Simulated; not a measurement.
# TiSe: how the settings move a single-point run

Aim: see which settings change the result for TiSe, by how much, and at what cost.

Program: an electronic-structure code. Level of theory: reference: DFT, PBE, all-electron LAPW, scalar-relativistic. These are calculated values, not measurements.

### Step 1. The system as given

The structure is hexagonal, space group P6_3/mmc (No. 194). The conventional cell has a = 3.419 Å, b = 3.419 Å, c = 6.816 Å, α = 90.00°, β = 90.00°, γ = 120.00°. Ti (site symmetry -3m) has 6 Se at 2.61 Å as nearest neighbours. Around Se (site symmetry -6m2) lie 6 Ti at 2.61 Å.

Coordinates:

```cif
data_structure
_symmetry_space_group_name_H-M 'P 1'
_symmetry_Int_Tables_number 1
_cell_length_a 3.4186
_cell_length_b 3.4186
_cell_length_c 6.8161
_cell_angle_alpha 90.000
_cell_angle_beta 90.000
_cell_angle_gamma 120.000
_cell_volume 68.99
loop_
_atom_site_label
_atom_site_type_symbol
_atom_site_fract_x
_atom_site_fract_y
_atom_site_fract_z
_atom_site_occupancy
Ti1 Ti 0.00000 0.00000 0.00000 1
Ti2 Ti 0.00000 0.00000 0.50000 1
Se1 Se 0.33333 0.66667 0.25000 1
Se2 Se 0.66667 0.33333 0.75000 1
```

### Step 2. Reference

The input, input.yaml:

```yaml
crystal:
  lattice:
    - [3.4186159198, 0.0, 0.0]
    - [-1.7093079599, 2.9606082323, 0.0]
    - [0.0, 0.0, 6.8161168669]
  atoms:
    - { symbol: Ti, position: [0.0, 0.0, 0.0] }
    - { symbol: Ti, position: [0.0, 0.0, 0.5] }
    - { symbol: Se, position: [0.3333333333, 0.6666666667, 0.25] }
    - { symbol: Se, position: [0.6666666667, 0.3333333333, 0.75] }
kpoints:
  mp_grid: { grid: [12, 12, 6] }
  band_path:
    path:
      - [0.0, 0.0, 0.0]
      - [0.5, 0.0, 0.0]
      - [0.3333333333, 0.3333333333, 0.0]
      - [0.0, 0.0, 0.0]
      - [0.0, 0.0, 0.5]
      - [0.5, 0.0, 0.5]
      - [0.3333333333, 0.3333333333, 0.5]
      - [0.0, 0.0, 0.5]
      - [0.5, 0.0, 0.5]
    npoints: 14
scf:
  occupations: { method: fermi_dirac, width: 0.05 }
hamiltonian:
  xc: pbe
  pseudopotentials: { kind: all_electron, lapw: { basis_error: 0.0005 } }
output:
  forces: true
  stress: true
  eigenvalues: true
  populations: true
```

Launch:

```sh
$ dft run input.yaml --threads 1 --pin off --max-ram 3072MiB --backend cpu --events-out ev --progress --plain --runs-dir out
```

Excerpt of the output:

```text
[...]
Basis set: ecut = 281.96449786228453 eV, 775 PW (Γ), exchange–correlation at level 2
[...]
k-points: 76 of 864
[...]
SCF iter   1: F=—  HF=-178722.473079 eV  |F-HF|=—  |Δ(HF+E_count)|=         —  Δρ=1.57e-2  dr2=1.80e-1  ethr=2.47e-4  ⟨swp⟩=2.8  Hψ=22386  notcnv=0
preconditioner: auto → Kerker (q_TF=auto, 2.748 Å⁻¹)  [metal: Δε(μ)=0.004 eV  Ē_g=7.735 eV  σ=0.050 eV  W_gap=0.02  n_scr=22 (ndim 8)  ℏωp=20.0 eV  f_vac=0.000  D(μ)=2.68/eV (n_scr^D=22)]
SCF iter   2: F=—  HF=-178722.403810 eV  |F-HF|=—  |Δ(HF+E_count)|=   6.93e-2  Δρ=9.32e-3  dr2=7.81e-2  ethr=2.47e-4  ⟨swp⟩=3.0  Hψ=10898  notcnv=0
[...]
SCF iter   9: F=—  HF=-178722.387563 eV  |F-HF|=—  |Δ(HF+E_count)|=   1.52e-8  Δρ=1.05e-5  dr2=1.51e-7  ethr=1.68e-9  ⟨swp⟩=2.6  Hψ=10251  notcnv=0
SCF iter  10: F=-178722.387563 eV  HF=-178722.387563 eV  |F-HF|=1.19e-8  |Δ(HF+E_count)|=   2.98e-8  Δρ=2.88e-6  dr2=1.11e-8  ethr=2.10e-10  ⟨swp⟩=2.0  Hψ=10174  notcnv=0
[...]
SCF converged after 10 iterations
Free energy (F): -178722.387563 eV
[...]
E sigma→0 (E₀):  -178722.376447 eV
[...]
Fermi energy:    15.022006 eV
[...]
  P = ⅓ Tr σ = -0.0117 GPa (-0.117 kbar)
[...]
```

Wall time 54 s (1 thread of Intel Xeon 6975P-C (Granite Rapids), shared host); peak memory 0.76 GiB.

### Step 3. Changed: occupations.method gaussian, occupations.width 0.15, accuracy low

input.yaml: that of step 2 with these lines changed.

```diff
@@ -25,3 +25,3 @@
 scf:
-  occupations: { method: fermi_dirac, width: 0.05 }
+  occupations: { method: gaussian, width: 0.15 }
 hamiltonian:
@@ -34 +34,2 @@
   populations: true
+accuracy: low
```

Launch:

```sh
$ dft run input.yaml --threads 1 --pin off --max-ram 3072MiB --backend cpu --events-out ev --progress --plain --runs-dir out
```

The program printed:

```text
Ti: projections on atomic orbitals take those of the free atom 1s2 2s2 2p6 3s2 3p6 3d2 4s2, of charge +0.00 (hamiltonian.pseudopotentials.projection_atoms)
Se: projections on atomic orbitals take those of the free atom 1s2 2s2 2p6 3s2 3p6 3d10 4s2 4p4, of charge +0.00 (hamiltonian.pseudopotentials.projection_atoms)
LAPW: plane waves up to 8.603 Å⁻¹, error target 5.0e-4 eV per atom; small_component_spin mean_spin; Ti in spheres of 1.318 Å, 12 of its electrons in bands, Dirac shells []; Se in spheres of 1.289 Å, 24 of its electrons in bands, Dirac shells []
Engine: dft
Pseudopotentials: kind: all_electron
Pseudopotential: Ti, LAPW, valence charge 12, Koelling and Harmon's equation, gaussian nucleus
Pseudopotential: Se, LAPW, valence charge 24, Koelling and Harmon's equation, gaussian nucleus
Functional definition: PBE
  parameter kappa = 0.804
  parameter beta = 0.06672455060314922
  exchange = pbe_x(kappa = kappa, mu = beta*pi^2/3)
  correlation = pbe_c(beta = beta)
Crystal: 4 atoms, lattice volume = 68.987 Å³
Basis set: ecut = 281.96449786228453 eV, 775 PW (Γ), exchange–correlation at level 2
Bands: 44, of which v1, the nominal top of the filled ones, is band 36 counted from 1 (35 counted from 0)
Symmetry: 24 space group operations
Space group: P63/mmc (ITA 194), of the structure as read, at distance tolerance 4.1e-5 Å
k-points: 76 of 864
Non-local potential: Ti, projectors of the file, none
Non-local potential: Se, projectors of the file, none
Initial density: superposition of atomic densities (chi_scale 0.1, normalization cell, long waves kept (reshape's long-wave potential 0.00 eV rms))
Initial wavefunctions: plane waves of lowest kinetic energy (no species holds an atomic orbital)
Functional: x = pbe(κ = 0.804, μ = 0.2195149727645171), c = pbe(β = 0.06672455060314922)
iter 1 solved again at ethr=2.48e-4 eV; its pass at ethr=1.00e-1 eV (dr2=1.78e-1 eV) is discarded
SCF iter   1: F=—  HF=-178722.477151 eV  |F-HF|=—  |Δ(HF+E_count)|=         —  Δρ=1.57e-2  dr2=1.80e-1  ethr=2.48e-4  ⟨swp⟩=2.8  Hψ=22384  notcnv=0
preconditioner: auto → Kerker (q_TF=auto, 2.748 Å⁻¹)  [metal: Δε(μ)=0.004 eV  Ē_g=7.735 eV  σ=0.150 eV  W_gap=0.02  n_scr=22 (ndim 8)  ℏωp=20.0 eV  f_vac=0.000  D(μ)=2.64/eV (n_scr^D=22)]
SCF iter   2: F=—  HF=-178722.407985 eV  |F-HF|=—  |Δ(HF+E_count)|=   6.92e-2  Δρ=9.33e-3  dr2=7.83e-2  ethr=2.48e-4  ⟨swp⟩=3.0  Hψ=10773  notcnv=0
SCF iter   3: F=—  HF=-178722.398412 eV  |F-HF|=—  |Δ(HF+E_count)|=   9.57e-3  Δρ=7.98e-3  dr2=5.74e-2  ethr=1.09e-4  ⟨swp⟩=2.2  Hψ=10185  notcnv=0
SCF iter   4: F=—  HF=-178722.394469 eV  |F-HF|=—  |Δ(HF+E_count)|=   3.94e-3  Δρ=3.97e-3  dr2=1.47e-2  ethr=7.98e-5  ⟨swp⟩=2.0  Hψ=10162  notcnv=0
SCF iter   5: F=—  HF=-178722.391429 eV  |F-HF|=—  |Δ(HF+E_count)|=         —  Δρ=1.61e-3  dr2=2.82e-3  ethr=2.05e-5  ⟨swp⟩=2.0  Hψ=10162  notcnv=0
the basis was enlarged: its passes take 422.2 KiB over the memory plan, 1 of 1 planned eigensolver slots
iter 6 solved again at ethr=3.72e-7 eV; its pass at ethr=3.92e-6 eV (dr2=2.68e-4 eV) is discarded
SCF iter   6: F=—  HF=-178722.391711 eV  |F-HF|=—  |Δ(HF+E_count)|=   2.82e-4  Δρ=5.36e-4  dr2=2.67e-4  ethr=3.72e-7  ⟨swp⟩=2.0  Hψ=16980  notcnv=0
SCF iter   7: F=—  HF=-178722.391692 eV  |F-HF|=—  |Δ(HF+E_count)|=   1.87e-5  Δρ=1.68e-4  dr2=1.63e-5  ethr=3.71e-7  ⟨swp⟩=2.8  Hψ=10288  notcnv=0
SCF iter   8: F=—  HF=-178722.391707 eV  |F-HF|=—  |Δ(HF+E_count)|=   1.47e-5  Δρ=3.33e-5  dr2=1.20e-6  ethr=2.27e-8  ⟨swp⟩=3.0  Hψ=10842  notcnv=0
SCF iter   9: F=—  HF=-178722.391707 eV  |F-HF|=—  |Δ(HF+E_count)|=   1.27e-8  Δρ=1.05e-5  dr2=1.51e-7  ethr=1.67e-9  ⟨swp⟩=2.6  Hψ=10238  notcnv=0
SCF iter  10: F=-178722.391707 eV  HF=-178722.391707 eV  |F-HF|=1.22e-8  |Δ(HF+E_count)|=   2.98e-8  Δρ=2.91e-6  dr2=1.13e-8  ethr=2.10e-10  ⟨swp⟩=2.0  Hψ=10161  notcnv=0
SCF 1 converged in 10 iterations: F = -178722.391707 eV  dr2 = 1.13e-8
NSCF: frozen V_eff on 113 k-points
SCF converged after 10 iterations
Free energy (F): -178722.391707 eV
Harris-Foulkes:  -178722.391707 eV  (|F-HF|=1.22e-8)
Internal energy: -178722.361377 eV  (E = F + TS)
E sigma→0 (E₀):  -178722.376542 eV
Entropy (-TS):   -0.030330 eV (-7.583 meV/atom)
Fermi energy:    15.021929 eV
--- Per-component energies (eV) ---
  E_band       = -3261.780501
  E_kinetic    = 182303.587502
  E_xc         = -7092.489884
  E_electrostatic = -353933.458994  (all electrons and nuclei)
  E_smearing   = -0.030330  (= −TS)
  E_closure    = 0.000000  (closes the sum)
  E_atoms      = -178697.586115  (free atoms, spherical and without spin; not in F)
  Σ components = -178722.391707   (vs F -178722.391707, Δ=0.00e0)
  Basis errors (estimates in eV, not in F): energy 1.4e-4 per atom: plane waves 1.2e-4 (6.7e-5 summed), levels above the bands 2.1e-215, relativity 3.0e-8, radial functions 1.9e-5, core shells 3.7e-7; eigenvalues (radial functions only) 5.2e-7; not estimated: angular momenta, meshes, grids; target (lapw.basis_error) 5.0e-4; muffin-tin radii Ti 1.318 Å, Se 1.289 Å
--- Forces (eV/Å), atoms counted from 1 ---
  atom   1  Ti    -0.00000000    -0.00000000     0.00000000
  atom   2  Ti     0.00000000    -0.00000000     0.00000000
  atom   3  Se     0.00000000     0.00000000     0.00000000
  atom   4  Se     0.00000000    -0.00000000    -0.00000000
  max |Σ_I F_I| component: 4.63e-18 eV/Å
--- Stress (GPa, compression-positive) ---
        0.030359       0.000000      -0.000000
        0.000000       0.030359       0.000000
       -0.000000       0.000000      -0.042307
  P = ⅓ Tr σ = 0.0061 GPa (0.061 kbar)
--- Band table (eV; the first three rows and the last of 76) ---
  k-point 0: bands = ["-194.0209", "-194.0209", "-133.4977", "-133.4977", "-133.4841", "-133.4841", "-133.4841", "-133.4841", "-42.3633", "-42.3565", "-33.7150", "-33.7150", "-33.7149", "-33.7149", "-33.7113", "-33.7110", "-33.6991", "-33.6991", "-33.6990", "-33.6990", "-18.7662", "-18.6582", "-18.5891", "-18.5891", "-18.5799", "-18.5799", "-0.6605", "0.3705", "7.4995", "11.8150", "11.8150", "11.9667", "13.0639", "14.0615", "14.0615", "14.8184", "14.8184", "15.0361", "15.0361", "16.0581", "16.0581", "16.3443", "18.4305", "18.6998"]
  k-point 1: bands = ["-194.0209", "-194.0209", "-133.4977", "-133.4977", "-133.4841", "-133.4841", "-133.4841", "-133.4841", "-42.3629", "-42.3570", "-33.7149", "-33.7149", "-33.7149", "-33.7149", "-33.7113", "-33.7110", "-33.6991", "-33.6991", "-33.6990", "-33.6990", "-18.7590", "-18.6655", "-18.5885", "-18.5885", "-18.5805", "-18.5805", "-0.6027", "0.2859", "7.7095", "11.2867", "11.8929", "11.8929", "13.5884", "13.6154", "13.6154", "15.0803", "15.0803", "15.2496", "15.2496", "16.0889", "16.0889", "16.1202", "18.5103", "18.5103"]
  k-point 2: bands = ["-194.0209", "-194.0209", "-133.4977", "-133.4977", "-133.4841", "-133.4841", "-133.4841", "-133.4841", "-42.3616", "-42.3582", "-33.7149", "-33.7149", "-33.7149", "-33.7149", "-33.7112", "-33.7111", "-33.6991", "-33.6991", "-33.6990", "-33.6990", "-18.7394", "-18.6854", "-18.5868", "-18.5868", "-18.5822", "-18.5822", "-0.4386", "0.0698", "8.2981", "10.2119", "12.1242", "12.1242", "13.0115", "13.0115", "14.2965", "15.2036", "15.2036", "15.4980", "15.4980", "15.5944", "16.5065", "16.5065", "17.9925", "17.9925"]
  k-point 75: bands = ["-194.0209", "-194.0209", "-133.4977", "-133.4977", "-133.4841", "-133.4841", "-133.4841", "-133.4841", "-42.3472", "-42.3472", "-33.7157", "-33.7157", "-33.7152", "-33.7152", "-33.7097", "-33.7097", "-33.6974", "-33.6974", "-33.6973", "-33.6973", "-18.6810", "-18.6810", "-18.6708", "-18.6708", "-18.6694", "-18.6694", "1.2242", "1.2242", "9.0877", "9.0877", "9.4195", "9.4195", "10.2844", "10.2844", "14.5758", "14.5758", "16.2976", "16.2976", "16.4185", "16.4185", "16.6524", "16.6524", "18.8056", "18.8056"]
--- Löwdin populations: 4 sites ---
  site symbol       q [e]
     0     Ti     21.5725
     1     Ti     21.5725
     2     Se     34.2665
     3     Se     34.2665
  spilling = 0.002877 (of n_electrons = 112.000000)
```

Run time: 50 s. Hardware: 1 thread of Intel Xeon 6975P-C (Granite Rapids), shared host; peak memory 0.77 GiB.

Changing the smearing hardly moves the energy: 0.0 meV/atom.

### Step 4. Side by side

| run | ending | energy change | pressure (GPa) | gap (eV) | force (eV/Å) | cycles | time |
| --- | --- | --- | --- | --- | --- | --- | --- |
| reference | converged | 0 | 0.0 | 0.00 | 0.00 | 10 | 54 s |
| 1: occupations.method gaussian, occupations.width 0.15, accuracy low | converged | 0.0 meV/atom (σ→0) | 0.0 | 0.00 | 0.00 | 10 | 50 s |

Residual by cycle in the longest SCF loop of each run; runs are numbered as in the table. The quantity is the density residual dr2, in eV.

```csv
cycle,reference,run 1
1,0.18,0.18
2,0.0781,0.0783
3,0.0573,0.0574
4,0.0147,0.0147
5,0.00283,0.00282
6,2.7e-4,2.7e-4
7,1.6e-5,1.6e-5
8,1.2e-6,1.2e-6
9,1.5e-7,1.5e-7
10,1.1e-8,1.1e-8
```

Changing the smearing hardly moves the energy: 0.0 meV/atom. The reference has no spin polarisation; with Ti present, a magnetic state may lie lower.
